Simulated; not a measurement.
## Harmonic thermodynamics of Sc3InN

The calculation used DFT PBE, scalar-relativistic, plane waves, PAW. Plane waves to 420 eV; Γ-centred k mesh 8×8×8; Fermi-Dirac smearing of 0.15 eV. No spin polarisation. Phonons by linear response, acoustic sum rule imposed.

The cell, relaxed at this level:
```cif
data_structure
_symmetry_space_group_name_H-M 'P 1'
_symmetry_Int_Tables_number 1
_cell_length_a 4.4724
_cell_length_b 4.4724
_cell_length_c 4.4724
_cell_angle_alpha 90.000
_cell_angle_beta 90.000
_cell_angle_gamma 90.000
_cell_volume 89.46
loop_
_atom_site_label
_atom_site_type_symbol
_atom_site_fract_x
_atom_site_fract_y
_atom_site_fract_z
_atom_site_occupancy
Sc1 Sc 0.50000 0.00000 0.00000 1
Sc2 Sc 0.00000 0.50000 0.00000 1
Sc3 Sc 0.00000 0.00000 0.50000 1
In1 In 0.50000 0.50000 0.50000 1
N1 N 0.00000 0.00000 0.00000 1
```

The cell has the antiperovskite type, in a space group that the Crystallography Open Database lists for this formula; it was reached from a generator's guess. In a metal, frequencies and elastic constants depend on the k mesh and the smearing, soft modes and shear constants most. The q mesh is coarse, so values between its points are rough.

Force constants from linear response on a 2×2×2 q mesh, interpolated to a fine mesh.

Task: Give the zero-point energy per atom.

Result: 44.0 meV.

Task: How large are the vibrational entropy and heat capacity at 300 K?

Result: S = 3.18 k_B and C_V = 2.65 k_B per atom, 88 % of the Dulong–Petit value.

Task: Tabulate them against temperature.

Result:
```csv
T (K),F_vib (meV/atom),S (k_B/atom),C_V (k_B/atom)
100,41.7,0.85,1.43
200,28.5,2.17,2.33
300,5.2,3.18,2.65
400,-25.7,3.97,2.79
500,-62.7,4.60,2.86
600,-104.6,5.12,2.90
700,-150.7,5.57,2.93
800,-200.5,5.96,2.94
900,-253.4,6.31,2.96
1000,-309.1,6.62,2.96
```

Time and hardware: the PBE phonon run behind this needed 4.4 min of wall time on one thread of AMD EPYC 9R45 (Zen 5), with a peak memory of 1.3 GiB. The command was `dft run input.yaml --threads 1 --pin off --max-ram 2560MiB --backend cpu --events-out ev --progress --plain --runs-dir out`. The host was shared, so the time is rough. The program was a development build.
